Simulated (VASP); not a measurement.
Runs of VASP 6.6.1 on TbS. It takes space group F-43m (No. 216, cubic). The conventional cell has a = 6.060 Å, b = 6.060 Å, c = 6.060 Å, α = 90.00°, β = 90.00°, γ = 90.00°. Tb (site symmetry -43m) has 4 S at 2.62 Å as nearest neighbours. S (site symmetry -43m) is surrounded by 4 Tb at 2.62 Å. The cell comes from a database or a generator and needn't be the stable form of this composition.

| spin | U | fixed moment (μB) | gap on the mesh (eV) | pressure (GPa) | moment (μB) |
| --- | --- | --- | --- | --- | --- |
| collinear, ferromagnetic start | Tb f U = 4 eV | - | none | -1.0 | 6.19 |
| collinear, ferromagnetic start | Tb f U = 4 eV | 3 | - | (a) | 3.00 |
| off | Tb f U = 8 eV | - | none | 0.5 | - |
| collinear, random start | Tb f U = 4 eV | - | none | -1.1 | 6.19 |

Alike in all rows: task single point; level LDA+U; potentials or basis VASP PAW PBE potentials, release 64 (Tb, S); cell as given; k mesh 5 × 5 × 5; cutoff (eV) 520; smearing gaussian 0.05 eV.

Task: Fill in the values left out.

Result: (a) 2.0.

Caveats: the PAW data sets were made with another functional, which shifts forces and pressure a little; the magnetic or orbital state may not be the lowest (some runs); spin-orbit coupling is left out, which moves the levels of the heavy elements (some runs); the moment is held away from its start (some runs); the total moment is fixed, so each spin has its own Fermi level (some runs); U without spin polarisation on a metal has little footing (some runs).

A k mesh can miss the band edges, and the runs leave out spin-orbit coupling on Tb.

A gap of «none» marks a metal or a gap under the smearing width.

Run times: 4 timed runs behind this (LDA+U single point; inputs of 2 atoms) took 44 to 96 s of wall time each, on one MPI rank of Intel Xeon Platinum 8175M (Skylake/Cascade Lake). Launch command: `mpirun -np 1 vasp_std > vasp.out`. The hosts were shared, so the times are rough.
